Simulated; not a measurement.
input.yaml

```yaml
crystal:
  lattice:
    - [-3.316190586, 2.7339821042, 2.4088057055]
    - [2.7339821042, -3.316190586, 2.4088057055]
    - [6.0685275151, 6.0685275151, -3.4751216064]
  atoms:
    - { symbol: K, position: [0.9592493784, 0.0407506216, 0.0] }
    - { symbol: K, position: [0.7907506216, 0.2092493784, 0.5] }
hamiltonian:
  xc: blyp
  pseudopotentials:
    kind: paw
    paw:
      K: "pseudopotentials/K.paw"
basis:
  ecutwfc: 420
  fft_grid_basis: typed
kpoints:
  mp_grid: { grid: [10, 10, 5], shift: [0, 0, 0] }
magnetization:
  spin_polarized: false
scf:
  occupations: { method: fermi_dirac, width: 0.1 }
  lower_state_search: "off"
output:
  stress: true
```

Output

```
Engine: dft, x86_64-unknown-linux-gnu
Pseudopotentials: kind: paw
Pseudopotential: K, paw, valence charge 9, recommended cutoff 420 eV (normal) 
Functional definition: BLYP
  parameter beta = 0.0042
  parameter a = 0.04918
  parameter b = 0.132
  parameter c = 0.2533
  parameter d = 0.349
  exchange = b88_x(beta = beta)
  correlation = lyp_c(a = a, b = b, c = c, d = d)
Crystal: 2 atoms, lattice volume = 164.641 Å³
Basis set: ecut = 420 eV, 3245 PW (Γ), exchange–correlation on 72×72×128 points (8 copies of the dense FFT grid, shifted against one another)
Bands: 13, of which v1, the nominal top of the filled ones, is band 9 counted from 1 (8 counted from 0)
Symmetry: 4 space group operations
Space group: C2/c (ITA 15), of the structure as read, at distance tolerance 5.5e-5 Å
k-points: 141 of 500
Non-local potential: K, projectors of the file, l = 0: 3, l = 1: 2, l = 2: 2
PAW form: soft (Blöchl's): semilocal exchange-correlation on the pseudo side does not see the compensation charge
PAW frozen core: K, regenerated for the run's functional, and the local potential with it (the file was generated under x = pbe(κ = 0.804, μ = 0.2195149727645171), c = pbe(β = 0.06672455060314922))
PAW one-centre angular grid: K, 110 points (default); XC on 64 Gauss nodes
Initial density: superposition of atomic densities (neutral atoms: chi_scale 0, normalization atom), corrected by the library's trained network
Initial wavefunctions: pseudopotential atomic-orbital guess
Functional: x = b88, c = lyp
SCF iter   1: F=—  HF=-3086.966825 eV  |F-HF|=—  |Δ(HF+E_count)|=         —  Δρ=2.33e-3  dr2=3.73e-3  ethr=1.77e-3  ⟨swp⟩=6.3  Hψ=12581  notcnv=0
SCF iter   2: F=—  HF=-3086.967010 eV  |F-HF|=—  |Δ(HF+E_count)|=   1.85e-4  Δρ=1.28e-3  dr2=1.55e-3  ethr=2.07e-5  ⟨swp⟩=1.2  Hψ=3006  notcnv=0
SCF iter   3: F=—  HF=-3086.968127 eV  |F-HF|=—  |Δ(HF+E_count)|=   1.12e-3  Δρ=2.40e-4  dr2=2.13e-4  ethr=8.59e-6  ⟨swp⟩=2.0  Hψ=2242  notcnv=0
SCF iter   4: F=—  HF=-3086.968622 eV  |F-HF|=—  |Δ(HF+E_count)|=   4.95e-4  Δρ=1.80e-4  dr2=5.27e-5  ethr=1.18e-6  ⟨swp⟩=2.5  Hψ=3146  notcnv=0
SCF iter   5: F=—  HF=-3086.968630 eV  |F-HF|=—  |Δ(HF+E_count)|=   8.69e-6  Δρ=4.89e-5  dr2=1.18e-5  ethr=2.93e-7  ⟨swp⟩=2.4  Hψ=3170  notcnv=0
SCF iter   6: F=—  HF=-3086.968658 eV  |F-HF|=—  |Δ(HF+E_count)|=   2.73e-5  Δρ=2.40e-5  dr2=2.39e-6  ethr=6.53e-8  ⟨swp⟩=2.8  Hψ=3468  notcnv=0
SCF iter   7: F=—  HF=-3086.968664 eV  |F-HF|=—  |Δ(HF+E_count)|=   6.30e-6  Δρ=8.45e-6  dr2=3.25e-7  ethr=1.33e-8  ⟨swp⟩=3.1  Hψ=3102  notcnv=0
SCF iter   8: F=-3086.968665 eV  HF=-3086.968665 eV  |F-HF|=1.38e-7  |Δ(HF+E_count)|=   7.25e-7  Δρ=2.58e-6  dr2=1.52e-8  ethr=5.56e-10  ⟨swp⟩=4.9  Hψ=6076  notcnv=0
SCF 1 converged in 8 iterations: F = -3086.968665 eV  dr2 = 1.52e-8
SCF converged after 8 iterations
Free energy (F): -3086.968665 eV
Harris-Foulkes:  -3086.968665 eV  (|F-HF|=1.38e-7)
Internal energy: -3086.914123 eV  (E = F + TS)
E sigma→0 (E₀):  -3086.941394 eV
Entropy (-TS):   -0.054542 eV (-27.271 meV/atom)
Fermi energy:    1.738092 eV
--- Per-component energies (eV) ---
  E_band       = -290.001842
  E_kinetic    = 503.638133
  E_local      = -1560.901843  (includes V_loc(G=0)·N_el)
  E_nonlocal   = 27.233580
  E_hartree    = 559.850595
  E_xc         = -264.102633
  E_vxc        = -321.041050  (∫ρ·V_xc dr)
  E_paw        = -1578.332172  (= ΣΔE_a)
  E_vpaw       = -58.632173  (= ΣTr[D̂ρ^β])
  E_aug_tail   = -0.000006  (compensation charges beyond the density's cutoff)
  E_ewald      = -774.336358
  E_core_change = 0.036582  (= ΣΔE_core)
  E_smearing   = -0.054542  (= −TS)
  E_closure    = 0.000000  (closes the sum)
  Σ components = -3086.968665   (vs F -3086.968665, Δ=0.00e0)
--- Stress (GPa, compression-positive) ---
       -0.198368       0.012344      -0.000303
        0.012344      -0.198368      -0.000303
       -0.000303      -0.000303      -0.192606
  P = ⅓ Tr σ = -0.1964 GPa (-1.964 kbar)
```

Timing: the BLYP equation of state behind this (2 atoms in its input) took 3.7 s (wall time) on 2 threads (processor not recorded). The program was a development build.
